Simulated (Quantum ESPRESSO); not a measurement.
# GaP (F-43m): tuning a phonon run for speed, part 4 of 6

Wanted: the cheapest sound settings for the phonons of GaP (F-43m).

Quantum ESPRESSO 7.5; DFT LDA, scalar-relativistic, plane waves, PseudoDojo norm-conserving pseudopotentials.

So far. Step 18 (Linear response at Γ, 4 ranks, 4 pools): The highest optical mode without the LO-TO term lies at 365.2 cm⁻¹, +0.0 from the run before; 25 response iterations. Step 20 (Zone-centre response, 4 ranks, 1 pool): The highest optical mode without the LO-TO term lies at 365.2 cm⁻¹, +0.0 from the run before; 25 response iterations. The relaxed cell has a = 5.387 Å (conventional setting).

### 22. Zone-centre response, 2 ranks, 2 pools

It starts from a fresh copy of the ground state of step 21.

Input file ph.in:

```
phonons
 &inputph
    prefix='x',
    outdir='./tmp',
    fildyn='s.dyn',
    tr2_ph=1.0d-18,
    epsil=.true.,
 /
0.000000000000 0.000000000000 0.000000000000
```

Started as:

```
OMP_NUM_THREADS=1 mpirun -n 2 ph.x -nk 2 -in ph.in > ph.out
```

Output:

```text
[banners, grids, parts of the stress and lines that vanish by symmetry left out]
[banner, memory and clock lines left out]
Program PHONON v.7.5

[...]
Exchange-correlation= PW
                           (   1   4   0   0   0   0   0)
[...]
kinetic-energy cut-off    =      80.0000  Ry
     charge density cut-off    =     320.0000  Ry
     convergence threshold     =      1.0E-18
[...]
Exchange-correlation= PW
                           (   1   4   0   0   0   0   0)
[...]
q = (   0.0000000   0.0000000   0.0000000 )
     25 Sym.Ops. (with q -> -q+G )
     G cutoff =  840.1492  (  25605 G-vectors)     FFT grid: ( 45, 45, 45)
     number of k points=    29
[...]
Mode symmetry, T_d (-43m)  point group:
[...]
Dielectric constant
[...]
End of electric fields calculation
          Dielectric constant in cartesian axis
          (      11.587914844       0.000000000       0.000000000 )
[...]
Ey  (       -0.00000        2.04106        0.00000 )
      Ez  (       -0.00000        0.00000        2.04106 )
           atom    2  P     Mean Z*:       -2.16062
      Ex  (       -2.16062       -0.00000       -0.00000 )
      Ey  (       -0.00000       -2.16062       -0.00000 )
      Ez  (        0.00000       -0.00000       -2.16062 )
          Effective charges Sum: Mean:       -0.11956
[...]
Effective charges (d Force / dE) in cartesian axis with asr applied:
           atom    1  Ga    Mean Z*:        2.10084
[...]
atom    2  P     Mean Z*:       -2.10084
[...]
q = (    0.000000000   0.000000000   0.000000000 )
[...]
freq (    1) =       0.094781 [THz] =       3.161565 [cm-1]
     freq (    2) =       0.094781 [THz] =       3.161565 [cm-1]
     freq (    3) =       0.094781 [THz] =       3.161565 [cm-1]
     freq (    4) =      10.949903 [THz] =     365.249435 [cm-1]
     freq (    5) =      10.949903 [THz] =     365.249435 [cm-1]
     freq (    6) =      10.949903 [THz] =     365.249435 [cm-1]
[...]
Mode symmetry, T_d (-43m)  point group:
     freq (   1-   3) =          3.2  [cm-1]   --> T_2  G_15 P_4   I+R
     freq (   4-   6) =        365.2  [cm-1]   --> T_2  G_15 P_4   I+R
```

It took 11 min on 2 MPI ranks of Arm Neoverse N1, host not shared; 23 min of CPU time.

The highest optical mode without the LO-TO term lies at 365.2 cm⁻¹, +0.0 from the run before; 25 response iterations.

### 23. Ground state, 2 ranks, 1 pool

Input file scf.in:

```
 &control
    calculation='scf',
    prefix='x',
    outdir='./tmp',
    pseudo_dir='./pseudo',
    tprnfor=.true.,
    tstress=.true.,
 /
 &system
    ibrav=2,
    celldm(1)=10.18082769,
    nat=2,
    ntyp=2,
    ecutwfc=80.0,
    occupations='fixed',
    nbnd=11,
 /
 &electrons
    conv_thr=1.0d-12,
    mixing_beta=0.7,
    electron_maxstep=100,
 /
ATOMIC_SPECIES
 Ga     69.7230  Ga.upf
 P      30.9738  P.upf
ATOMIC_POSITIONS crystal
 Ga     0.000000000   0.000000000   0.000000000
 P      0.250000000   0.250000000   0.250000000
K_POINTS automatic
 8 8 8 0 0 0
```

Started as:

```
OMP_NUM_THREADS=1 mpirun -n 2 pw.x -nk 1 -in scf.in > scf.out
```

Output:

```text
[banners, grids, parts of the stress and lines that vanish by symmetry left out]
[banner, memory and clock lines left out]
Program PWSCF v.7.5

[...]
kinetic-energy cutoff     =      80.0000  Ry
     charge density cutoff     =     320.0000  Ry
     scf convergence threshold =      1.0E-12
[...]
Exchange-correlation= SLA  PW   NOGX NOGC
                           (   1   4   0   0   0   0   0)
[...]
24 Sym. Ops. (no inversion) found
[...]
number of k points=    29
[...]
End of self-consistent calculation
[...]
highest occupied, lowest unoccupied level (ev):     7.8252    9.2629
!    total energy              =    -166.69867242 Ry
[...]
convergence has been achieved in  11 iterations
[...]
atom    1 type  1   force =     0.00000000    0.00000000   -0.00000000
     atom    2 type  2   force =    -0.00000000    0.00000000    0.00000000
     Total force =     0.000000     Total SCF correction =     0.000000
[...]
total   stress  (Ry/bohr**3)                   (kbar)     P=       -0.29
[...]
XML data file, charge density, pseudopotentials, collected wavefunctions
```

It took 27 s on 2 MPI ranks.

### 24. Linear response at Γ, 2 ranks, 1 pool

It starts from a fresh copy of the ground state of step 23.

ph.in is that of step 22.

Started as:

```
OMP_NUM_THREADS=1 mpirun -n 2 ph.x -nk 1 -in ph.in > ph.out
```

Output:

```text
[banners, grids, parts of the stress and lines that vanish by symmetry left out]
[banner, memory and clock lines left out]
Program PHONON v.7.5

[...]
Exchange-correlation= PW
                           (   1   4   0   0   0   0   0)
[...]
kinetic-energy cut-off    =      80.0000  Ry
     charge density cut-off    =     320.0000  Ry
     convergence threshold     =      1.0E-18
[...]
Exchange-correlation= PW
                           (   1   4   0   0   0   0   0)
[...]
q = (   0.0000000   0.0000000   0.0000000 )
     25 Sym.Ops. (with q -> -q+G )
     G cutoff =  840.1492  (  12802 G-vectors)     FFT grid: ( 45, 45, 45)
     number of k points=    29
[...]
Mode symmetry, T_d (-43m)  point group:
[...]
Dielectric constant
[...]
End of electric fields calculation
          Dielectric constant in cartesian axis
          (      11.587911571       0.000000000       0.000000000 )
[...]
Ey  (        0.00000        2.04106        0.00000 )
      Ez  (        0.00000        0.00000        2.04106 )
           atom    2  P     Mean Z*:       -2.16062
      Ex  (       -2.16062        0.00000        0.00000 )
      Ey  (        0.00000       -2.16062        0.00000 )
      Ez  (       -0.00000       -0.00000       -2.16062 )
          Effective charges Sum: Mean:       -0.11956
[...]
Effective charges (d Force / dE) in cartesian axis with asr applied:
           atom    1  Ga    Mean Z*:        2.10084
[...]
atom    2  P     Mean Z*:       -2.10084
[...]
q = (    0.000000000   0.000000000   0.000000000 )
[...]
freq (    1) =       0.085738 [THz] =       2.859925 [cm-1]
     freq (    2) =       0.085738 [THz] =       2.859925 [cm-1]
     freq (    3) =       0.085738 [THz] =       2.859925 [cm-1]
     freq (    4) =      10.949872 [THz] =     365.248426 [cm-1]
     freq (    5) =      10.949872 [THz] =     365.248426 [cm-1]
     freq (    6) =      10.949872 [THz] =     365.248426 [cm-1]
[...]
Mode symmetry, T_d (-43m)  point group:
     freq (   1-   3) =          2.9  [cm-1]   --> T_2  G_15 P_4   I+R
     freq (   4-   6) =        365.2  [cm-1]   --> T_2  G_15 P_4   I+R
```

Run time: 12 min. Hardware: 2 MPI ranks.

The highest optical mode without the LO-TO term lies at 365.2 cm⁻¹, +0.0 from the run before; 25 response iterations.

### 25. Ground state, 1 rank, 1 pool

scf.in is that of step 23.

Started as:

```
OMP_NUM_THREADS=1 pw.x -in scf.in > scf.out
```

Output:

```text
[banners, grids, parts of the stress and lines that vanish by symmetry left out]
[banner, memory and clock lines left out]
Program PWSCF v.7.5

[...]
kinetic-energy cutoff     =      80.0000  Ry
     charge density cutoff     =     320.0000  Ry
     scf convergence threshold =      1.0E-12
[...]
Exchange-correlation= SLA  PW   NOGX NOGC
                           (   1   4   0   0   0   0   0)
[...]
24 Sym. Ops. (no inversion) found
[...]
number of k points=    29
[...]
End of self-consistent calculation
[...]
highest occupied, lowest unoccupied level (ev):     7.8252    9.2629
!    total energy              =    -166.69867242 Ry
[...]
convergence has been achieved in  11 iterations
[...]
atom    1 type  1   force =     0.00000000   -0.00000000    0.00000000
     atom    2 type  2   force =     0.00000000    0.00000000   -0.00000000
     Total force =     0.000000     Total SCF correction =     0.000000
[...]
total   stress  (Ry/bohr**3)                   (kbar)     P=       -0.29
[...]
XML data file, charge density, pseudopotentials, collected wavefunctions
```

The job ended after 49 s (1 thread).

### 26. Zone-centre response, 1 rank, 1 pool

It starts from a fresh copy of the ground state of step 25.

ph.in is that of step 24.

Started as:

```
OMP_NUM_THREADS=1 ph.x -in ph.in > ph.out
```

Output:

```text
[banners, grids, parts of the stress and lines that vanish by symmetry left out]
[banner, memory and clock lines left out]
Program PHONON v.7.5

[...]
Exchange-correlation= PW
                           (   1   4   0   0   0   0   0)
[...]
kinetic-energy cut-off    =      80.0000  Ry
     charge density cut-off    =     320.0000  Ry
     convergence threshold     =      1.0E-18
[...]
Exchange-correlation= PW
                           (   1   4   0   0   0   0   0)
[...]
q = (   0.0000000   0.0000000   0.0000000 )
     25 Sym.Ops. (with q -> -q+G )
     G cutoff =  840.1492  (  25605 G-vectors)     FFT grid: ( 45, 45, 45)
     number of k points=    29
[...]
Mode symmetry, T_d (-43m)  point group:
[...]
Dielectric constant
[...]
End of electric fields calculation
          Dielectric constant in cartesian axis
          (      11.587916916       0.000000000       0.000000000 )
          (       0.000000000      11.587916916       0.000000000 )
          (      -0.000000000      -0.000000000      11.587916916 )
          Effective charges (d Force / dE) in cartesian axis without acoustic sum rule applied (asr)
           atom    1  Ga    Mean Z*:        2.04106
      Ex  (        2.04106        0.00000        0.00000 )
      Ey  (       -0.00000        2.04106        0.00000 )
      Ez  (       -0.00000        0.00000        2.04106 )
           atom    2  P     Mean Z*:       -2.16062
      Ex  (       -2.16062        0.00000        0.00000 )
      Ey  (        0.00000       -2.16062        0.00000 )
      Ez  (        0.00000        0.00000       -2.16062 )
          Effective charges Sum: Mean:       -0.11956
[...]
Effective charges (d Force / dE) in cartesian axis with asr applied:
           atom    1  Ga    Mean Z*:        2.10084
[...]
atom    2  P     Mean Z*:       -2.10084
[...]
Representation #   1 modes #   1   2   3
[...]
[... iterations left out ...]
      iter #   8   av.it.:  17.2
      thresh= 2.082E-10 alpha_mix =  0.700 |ddv_scf|^2 =  2.790E-20
```

It took 14 min on 1 thread.

The run was cut off at its time limit.

### 27. Ground state, nosym

Edit scf.in of step 25 so:

```diff
@@ -16,2 +16,3 @@
     nbnd=11,
+    nosym=.true.,
  /
```

Started as:

```
OMP_NUM_THREADS=1 mpirun -n 32 pw.x -nk 16 -in scf.in > scf.out
```

Output:

```text
[banners, grids, parts of the stress and lines that vanish by symmetry left out]
[banner, memory and clock lines left out]
Program PWSCF v.7.5

[...]
kinetic-energy cutoff     =      80.0000  Ry
     charge density cutoff     =     320.0000  Ry
     scf convergence threshold =      1.0E-12
[...]
Exchange-correlation= SLA  PW   NOGX NOGC
                           (   1   4   0   0   0   0   0)
[...]
number of k points=   260
[...]
End of self-consistent calculation
[...]
highest occupied, lowest unoccupied level (ev):     7.8252    9.2629
!    total energy              =    -166.69867242 Ry
[...]
convergence has been achieved in  12 iterations
[...]
atom    1 type  1   force =     0.00000007    0.00000005   -0.00000007
     atom    2 type  2   force =    -0.00000007   -0.00000005    0.00000007
     Total force =     0.000000     Total SCF correction =     0.000001
[...]
total   stress  (Ry/bohr**3)                   (kbar)     P=       -0.29
[...]
XML data file, charge density, pseudopotentials, collected wavefunctions
```

Wall time 20 s (32 MPI ranks).

### 28. Zone-centre response, nosym

It starts from a fresh copy of the ground state of step 27.

ph.in is that of step 26.

Started as:

```
OMP_NUM_THREADS=1 mpirun -n 32 ph.x -nk 32 -in ph.in > ph.out
```

Output:

```text
[banners, grids, parts of the stress and lines that vanish by symmetry left out]
[banner, memory and clock lines left out]
Program PHONON v.7.5

[...]
Exchange-correlation= PW
                           (   1   4   0   0   0   0   0)
[...]
kinetic-energy cut-off    =      80.0000  Ry
     charge density cut-off    =     320.0000  Ry
     convergence threshold     =      1.0E-18
[...]
Exchange-correlation= PW
                           (   1   4   0   0   0   0   0)
[...]
q = (   0.0000000   0.0000000   0.0000000 )
      2 Sym.Ops. (with q -> -q+G )
     G cutoff =  840.1492  (  25605 G-vectors)     FFT grid: ( 45, 45, 45)
     number of k points=   260
[...]
Mode symmetry, C_1 (1)     point group:
[...]
Dielectric constant
[...]
End of electric fields calculation
          Dielectric constant in cartesian axis
          (      11.587909232       0.000000296      -0.000000190 )
[...]
Ez  (        0.00000        0.00000       -2.16062 )
          Effective charges Sum: Mean:       -0.11956
[...]
Effective charges (d Force / dE) in cartesian axis with asr applied:
           atom    1  Ga    Mean Z*:        2.10084
[...]
atom    2  P     Mean Z*:       -2.10084
[...]
q = (    0.000000000   0.000000000   0.000000000 )
[...]
freq (    1) =       0.063657 [THz] =       2.123383 [cm-1]
     freq (    2) =       0.065899 [THz] =       2.198158 [cm-1]
     freq (    3) =       0.068226 [THz] =       2.275780 [cm-1]
     freq (    4) =      10.949809 [THz] =     365.246327 [cm-1]
     freq (    5) =      10.949816 [THz] =     365.246541 [cm-1]
     freq (    6) =      10.949823 [THz] =     365.246771 [cm-1]
[...]
Mode symmetry, C_1 (1)     point group:
     freq (   1-   1) =          2.1  [cm-1]   --> A               I+R
     freq (   2-   2) =          2.2  [cm-1]   --> A               I+R
     freq (   3-   3) =          2.3  [cm-1]   --> A               I+R
     freq (   4-   4) =        365.2  [cm-1]   --> A               I+R
     freq (   5-   5) =        365.2  [cm-1]   --> A               I+R
     freq (   6-   6) =        365.2  [cm-1]   --> A               I+R
```

Wall time 6.9 min (32 MPI ranks).

The highest optical mode without the LO-TO term lies at 365.2 cm⁻¹, +0.0 from the run before; 59 response iterations.

### 29. Self-consistent run for the response, cg

Edit scf.in of step 27 so:

```diff
@@ -16,3 +16,2 @@
     nbnd=11,
-    nosym=.true.,
  /
@@ -22,2 +21,3 @@
     electron_maxstep=100,
+    diagonalization='cg',
  /
```

Started as:

```
OMP_NUM_THREADS=1 mpirun -n 32 pw.x -nk 16 -in scf.in > scf.out
```

Output:

```text
[banners, grids, parts of the stress and lines that vanish by symmetry left out]
[banner, memory and clock lines left out]
Program PWSCF v.7.5

[...]
kinetic-energy cutoff     =      80.0000  Ry
     charge density cutoff     =     320.0000  Ry
     scf convergence threshold =      1.0E-12
[...]
Exchange-correlation= SLA  PW   NOGX NOGC
                           (   1   4   0   0   0   0   0)
[...]
24 Sym. Ops. (no inversion) found
[...]
number of k points=    29
[...]
End of self-consistent calculation
[...]
highest occupied, lowest unoccupied level (ev):     7.8252    9.2629
!    total energy              =    -166.69867242 Ry
[...]
convergence has been achieved in  28 iterations
[...]
atom    1 type  1   force =     0.00000000    0.00000000    0.00000000
     atom    2 type  2   force =     0.00000000    0.00000000    0.00000000
     Total force =     0.000000     Total SCF correction =     0.000000
[...]
total   stress  (Ry/bohr**3)                   (kbar)     P=       -0.29
[...]
XML data file, charge density, pseudopotentials, collected wavefunctions
```

Elapsed: 13 s, on 32 MPI ranks.

### 30. Linear response at Γ, cg

It starts from a fresh copy of the ground state of step 29.

ph.in is that of step 28.

Started as:

```
OMP_NUM_THREADS=1 mpirun -n 32 ph.x -nk 16 -in ph.in > ph.out
```

Output:

```text
[banners, grids, parts of the stress and lines that vanish by symmetry left out]
[banner, memory and clock lines left out]
Program PHONON v.7.5

[...]
Exchange-correlation= PW
                           (   1   4   0   0   0   0   0)
[...]
kinetic-energy cut-off    =      80.0000  Ry
     charge density cut-off    =     320.0000  Ry
     convergence threshold     =      1.0E-18
[...]
Exchange-correlation= PW
                           (   1   4   0   0   0   0   0)
[...]
q = (   0.0000000   0.0000000   0.0000000 )
     25 Sym.Ops. (with q -> -q+G )
     G cutoff =  840.1492  (  12802 G-vectors)     FFT grid: ( 45, 45, 45)
     number of k points=    29
[...]
Mode symmetry, T_d (-43m)  point group:
[...]
Dielectric constant
[...]
End of electric fields calculation
          Dielectric constant in cartesian axis
          (      11.587901426      -0.000000000       0.000000000 )
[...]
Ey  (        0.00000        2.04106       -0.00000 )
      Ez  (       -0.00000       -0.00000        2.04106 )
           atom    2  P     Mean Z*:       -2.16062
      Ex  (       -2.16062       -0.00000       -0.00000 )
      Ey  (       -0.00000       -2.16062       -0.00000 )
      Ez  (       -0.00000       -0.00000       -2.16062 )
          Effective charges Sum: Mean:       -0.11956
[...]
Effective charges (d Force / dE) in cartesian axis with asr applied:
           atom    1  Ga    Mean Z*:        2.10084
[...]
atom    2  P     Mean Z*:       -2.10084
[...]
q = (    0.000000000   0.000000000   0.000000000 )
[...]
freq (    1) =       0.068328 [THz] =       2.279186 [cm-1]
     freq (    2) =       0.068328 [THz] =       2.279186 [cm-1]
     freq (    3) =       0.068328 [THz] =       2.279186 [cm-1]
     freq (    4) =      10.949829 [THz] =     365.246992 [cm-1]
     freq (    5) =      10.949829 [THz] =     365.246992 [cm-1]
     freq (    6) =      10.949829 [THz] =     365.246992 [cm-1]
[...]
Mode symmetry, T_d (-43m)  point group:
     freq (   1-   3) =          2.3  [cm-1]   --> T_2  G_15 P_4   I+R
     freq (   4-   6) =        365.2  [cm-1]   --> T_2  G_15 P_4   I+R
```

Run time: 59 s. Hardware: 32 MPI ranks; 32 min of CPU time.

The highest optical mode without the LO-TO term lies at 365.2 cm⁻¹, +0.0 from the run before; 25 response iterations.

### 31. Ground state, paro

Edit scf.in of step 29 so:

```diff
@@ -21,3 +21,3 @@
     electron_maxstep=100,
-    diagonalization='cg',
+    diagonalization='paro',
  /
```

Started as:

```
OMP_NUM_THREADS=1 mpirun -n 32 pw.x -nk 16 -in scf.in > scf.out
```

Output:

```text
[banners, grids, parts of the stress and lines that vanish by symmetry left out]
[banner, memory and clock lines left out]
Program PWSCF v.7.5

[...]
kinetic-energy cutoff     =      80.0000  Ry
     charge density cutoff     =     320.0000  Ry
     scf convergence threshold =      1.0E-12
[...]
Exchange-correlation= SLA  PW   NOGX NOGC
                           (   1   4   0   0   0   0   0)
[...]
24 Sym. Ops. (no inversion) found
[...]
number of k points=    29
[...]
End of self-consistent calculation
[...]
highest occupied, lowest unoccupied level (ev):     7.8252    9.2629
!    total energy              =    -166.69867242 Ry
[...]
convergence has been achieved in   8 iterations
[...]
atom    1 type  1   force =    -0.00000000   -0.00000000   -0.00000000
     atom    2 type  2   force =     0.00000000    0.00000000    0.00000000
     Total force =     0.000000     Total SCF correction =     0.000000
[...]
total   stress  (Ry/bohr**3)                   (kbar)     P=       -0.29
[...]
XML data file, charge density, pseudopotentials, collected wavefunctions
```

Run time: 4.8 s. Hardware: 32 MPI ranks; 2.5 min of CPU time.

(Continued in part 5 of 6.)

[Host names and launcher messages were left out of these logs when they were recorded.]

[Logs are printed without paths, hosts, clocks, repeated set-up lines and the standing remarks that a program may print on its own settings, such as how far it seeks lower states.]

[Hosts, paths, dates, database ids (printed as entryN), source tags and the programs' standing remarks are cut or masked in the printed files.]
